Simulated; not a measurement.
Crystal: PdAu.

```xyz
2
Lattice="0.0000 2.4346 2.4346 2.4346 0.0000 2.4346 2.4346 2.4346 0.0000" Properties=species:S:1:pos:R:3 pbc="T T T"
Pd    0.0000    0.0000    0.0000
Au    2.4346    2.4346    2.4346
```

The cell was built by a generator and needn't be a form met in nature.

* Program: an electronic-structure code
* Task: relaxation of cell and atoms
* Functional: LDA
* Potentials or basis: built-in PAW
* Cutoff: 420 eV (not typed: the program's choice for these potentials)
* k mesh: 9 × 9 × 9
* Occupations: fermi-dirac, width 0.05 eV
* Spin: no spin polarisation

At the start: volume 14.43 Å³/atom.

Problem. Where does the relaxation end?

Solution. It ends after 8 steps and the volume is 17.66 Å³/atom (+22.4 %); space group Fm-3m (No. 225, to 0.05 Å).

The path:
| step | energy change (eV) | largest force (eV/Å) | volume (Å³) |
| --- | --- | --- | --- |
| 1 | 0.0000 | 0.0000 | 28.86 |
| 2 | -0.8190 | 0.0000 | 33.29 |
| 3 | -0.8750 | 0.0000 | 34.61 |
| 4 | -0.8809 | 0.0000 | 35.27 |
| 5 | -0.8810 | 0.0000 | 35.24 |
| 6 | -0.8861 | 0.0000 | 35.24 |
| 7 | -0.8862 | 0.0000 | 35.32 |
| 8 | -0.8862 | 0.0000 | 35.32 |

Final structure:
```yaml
crystal:
  lattice:
    - [0.00000, 2.60417, 2.60417]
    - [2.60417, 0.00000, 2.60417]
    - [2.60417, 2.60417, 0.00000]
  atoms:
    - { symbol: Pd, position: [0.00000, 0.00000, 0.00000] }
    - { symbol: Au, position: [0.50000, 0.50000, 0.50000] }
```

Caveat: the volume moved by over 15 %; the plane-wave basis is chosen anew once the cell has moved, so the energies of steps on either side of that aren't comparable; the PAW data sets come from PBE, with cores solved anew for the run's functional, which leaves a small shift of forces and pressure.

Run time: the LDA cell relaxation behind this (2 atoms in its input) needed 4.7 s of wall time on 2 threads of Intel Xeon Platinum 8488C (Sapphire Rapids), with a peak memory of 0.38 GiB. The command was `dft run input.yaml --threads 2 --pin off --max-ram 5632MiB --backend cpu --events-out ev --progress --plain --runs-dir out`. The host was shared, and the program was a development build.
